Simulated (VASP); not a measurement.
Here is a VASP 6.6.1 calculation.

Contents of INCAR:

```
PREC = Accurate ; ENCUT = 520
EDIFF = 1E-6 ; ISMEAR = 0
SIGMA = 0.05 ; LREAL = False
LASPH = True ; NELM = 150
ALGO = Fast ; ISIF = 2
LWAVE = False ; LCHARG = False
LMAXMIX = 4 ; LDAU = True
LDAUTYPE = 2 ; LDAUL = 2 -1
LDAUU = 2 0 ; LDAUJ = 0 0
LDAUPRINT = 1 ; GGA = PE
NBANDS = 16
```

Contents of KPOINTS:

```
regular mesh
0
Gamma
  7 7 7
```

File POSCAR:

```
MnO
1.0
    2.9694859100      0.0000000000      0.0000000000
   -1.4847429600      2.5716502300      0.0000000000
    0.0000000000      0.0000000000      2.8980711300
Mn O
1 1
Direct
    0.0000000000      0.0000000000      0.0000000000
    0.6666666667      0.3333333333      0.5000000000
```

Potentials or basis: VASP PAW PBE potentials, release 64 (Mn_pv, O).

The run is started by

```sh
$ cat potpaw_PBE.64/Mn_pv/POTCAR potpaw_PBE.64/O/POTCAR > POTCAR
$ mpirun -np 1 vasp_std > vasp.out
```

(1) Estimate the band gap on the k mesh.

(2) Predict the pressure.

Answers

(1) none (metal or under the smearing width).

(2) -30.8 GPa.

Caveat: the pressure on the cell as given is tens of GPa; an odd number of electrons without spin polarisation forces a metal; a magnetic or distorted state may lie lower; the run has no spin polarisation; U without spin polarisation on a metal has little footing.

Run time: the PBE+U single point behind this (2 atoms in its input) took 36 s on one MPI rank of Intel Xeon Platinum 8488C (Sapphire Rapids). The host was shared, so the time is rough.
